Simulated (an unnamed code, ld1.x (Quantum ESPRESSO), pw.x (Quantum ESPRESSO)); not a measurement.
# Equation-of-state test of one TM potential (Al (Z = 13))

Al (Z = 13), norm-conserving Troullier–Martins (Kleinman–Bylander form), made with ld1.x (Quantum ESPRESSO) 7.5 (PBEsol, scalar-relativistic). Core [Ne], reference 3s2 3p1. Waves: 3p (bound): rc 1.65 bohr; 3s (bound): rc 2.10 bohr. Local part: the s channel. Core correction: none.

Atomic tests: cutoffs needed: 18 Ry and 35 Ry (the cutoffs (Ry, on a coarse ladder) from which the occupation-weighted sum of valence levels, in a spherical-Bessel basis at the reference potential, stays within 10 and 1 mRy of its value at 400 Ry); ghost test: no extra level below or beside the all-electron valence levels (p, s, d, f tested) (spherical-Bessel basis up to 400 Ry, 20 bohr box); largest excitation error: +28 meV (all-electron minus pseudo) for 3s0 3p3, out of 7 test configurations.

Crystal test: diamond Al in pw.x 7.5, no spin, 8³ k-points, Fermi–Dirac smearing 0.01 Ry, cutoffs 45/180 Ry. The reference is all-electron LAPW (unnamed code) with the same functional, mesh and smearing; V0 and B0 come from Birch–Murnaghan fits to the pressures at five volumes. Errors are pseudo minus all-electron; Δ is the rms difference of the E(V) curves that follow from these fits, minima aligned, over ±6 % about the mean V0. Mesh and smearing are coarse, so the numbers serve the comparison and aren't converged zero-temperature values; the lattice is a test structure that the element need not adopt.

```csv
V (Å³/atom),P all-electron (GPa),P pseudo (GPa)
25.621,2.26,3.55
26.295,1.06,2.27
26.969,0.01,1.14
27.643,-0.92,0.15
28.317,-1.74,-0.73
```

All-electron: a0 = 5.998 Å (V0 = 26.97 Å³/atom), B0 = 39.5 GPa.

Pseudopotential: mean pressure error (GPa): +1.14; a0 (Å): 6.055; a0 error (%): +0.95; B0 error (%): -4.3; Δ (meV/atom): 6.5. This is a poor potential for the solid.

Question: At the middle volume, how do free energy and pressure move when the wave cutoff is lowered (ecutrho kept at four times it)?

Answer:

| cutoff (Ry) | shift of F (meV/atom) | shift of P (GPa) |
| --- | --- | --- |
| 20 | +158.1 | -0.08 |
| 27 | +69.9 | -0.88 |
| 36 | +10.5 | -0.35 |

Input at the middle volume:

```
&control
  calculation='scf', prefix='x', pseudo_dir='./', outdir='./tmp', tstress=.true., disk_io='low'
/
&system
  ibrav=0, nat=2, ntyp=1, ecutwfc=45, ecutrho=180, nbnd=10,
  occupations='smearing', smearing='fd', degauss=0.01
/
&electrons
  conv_thr=1e-09, mixing_beta=0.4, electron_maxstep=70
/
ATOMIC_SPECIES
Al 1.0 Al.UPF
CELL_PARAMETERS angstrom
  0.00000000 2.99885141 2.99885141
  2.99885141 0.00000000 2.99885141
  2.99885141 2.99885141 0.00000000
ATOMIC_POSITIONS crystal
Al 0.0000 0.0000 0.0000
Al 0.2500 0.2500 0.2500
K_POINTS automatic
8 8 8 0 0 0
```

```bash
pw.x < Al.scf.in > Al.scf.out
```

Lines of the output:

```
Message from routine setup:
     using ibrav=0 with symmetry is DISCOURAGED, use correct ibrav instead
     lattice parameter (alat)  =       8.0144  a.u.
     unit-cell volume          =     363.9917 (a.u.)^3
     number of electrons       =         6.00
     number of Kohn-Sham states=           10
     kinetic-energy cutoff     =      45.0000  Ry
     charge density cutoff     =     180.0000  Ry
     scf convergence threshold =      1.0E-09
     Exchange-correlation= PBESOL
     number of k points=    29  Fermi-Dirac smearing, width (Ry)=  0.0100
     iteration #  1     ecut=    45.00 Ry     beta= 0.40
     total energy              =      -8.19587766 Ry
     estimated scf accuracy    <       0.00750687 Ry
     iteration #  2     ecut=    45.00 Ry     beta= 0.40
     total energy              =      -8.19599324 Ry
     estimated scf accuracy    <       0.00262098 Ry
     iteration #  3     ecut=    45.00 Ry     beta= 0.40
     total energy              =      -8.19601453 Ry
     estimated scf accuracy    <       0.00001104 Ry
     iteration #  4     ecut=    45.00 Ry     beta= 0.40
     total energy              =      -8.19601598 Ry
     estimated scf accuracy    <       0.00000011 Ry
     iteration #  5     ecut=    45.00 Ry     beta= 0.40
     total energy              =      -8.19601606 Ry
     estimated scf accuracy    <          1.6E-09 Ry
     iteration #  6     ecut=    45.00 Ry     beta= 0.40
     the Fermi energy is     2.8946 ev
!    total energy              =      -8.19601606 Ry
     estimated scf accuracy    <          2.8E-10 Ry
     smearing contrib. (-TS)   =      -0.00662263 Ry
     The total energy is F=E-TS. E is the sum of the following terms:
     one-electron contribution =       2.90295098 Ry
     hartree contribution      =       0.38240442 Ry
     xc contribution           =      -2.91976112 Ry
     ewald contribution        =      -8.55498771 Ry
     convergence has been achieved in   6 iterations
          total   stress  (Ry/bohr**3)                   (kbar)     P=       11.43
```

The run at the middle volume (29 k-points, 6 iterations) took about 6.3 s on one core of a shared host (Neoverse-V1, 32 threads, 247 GiB, load 25).
